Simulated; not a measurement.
**K3VS4 — ³⁹K nuclear quadrupole resonance**

Cell: a structure deposited in the COD, ions relaxed with PBE at fixed cell.

Space group Pnma (No. 62); a = 9.1430, b = 10.5900, c = 9.1070 Å.

```csv
site,Wyckoff,site symmetry,x,y,z
K1,8d,1,0.0519,0.9545,0.2078
K9,4c,.m.,0.1398,0.2500,0.4132
V,4c,.m.,0.2170,0.2500,0.9856
S17,4c,.m.,0.9991,0.2500,0.0790
S21,4c,.m.,0.1989,0.2500,0.7497
S25,8d,1,0.3314,0.0820,0.0526
```

One atom of each set is listed.

Level of theory: DFT, r2SCAN, plane waves and PAW, scalar-relativistic, 500 eV cutoff, Γ-centred 3×3×3 k-points, Fermi–Dirac smearing 0.02 eV.

³⁹K: I = 3/2, Q = 60.30 mb (year-2017 value). Static lattice, zero field.

**Question.** Predict the zero-field ³⁹K lines of each site.

**Answer.** For I = 3/2 there is one line, ν = (|C_Q|/2)(1 + η²/3)^½.

| site | atoms | V_zz (10²¹ V/m²) | C_Q (MHz) | η | line frequencies (MHz) |
| --- | --- | --- | --- | --- | --- |
| K1 | 8 | 1.31 | 1.91 | 0.68 | 1.03 |
| K9 | 4 | 1.88 | 2.74 | 0.59 | 1.45 |

**Question.** And for 41K (I = 3/2, Q = 73.40 mb) on K9?

**Answer.** C_Q scales with Q to 3.33 MHz, with lines at 1.76 MHz.

Timing: the run behind this (32 atoms in its input) needed 56 s of wall time on 4 threads of Intel Xeon 6975P-C (Granite Rapids), with a peak memory of 5.4 GiB. The host was shared with other jobs. The program was a development build.
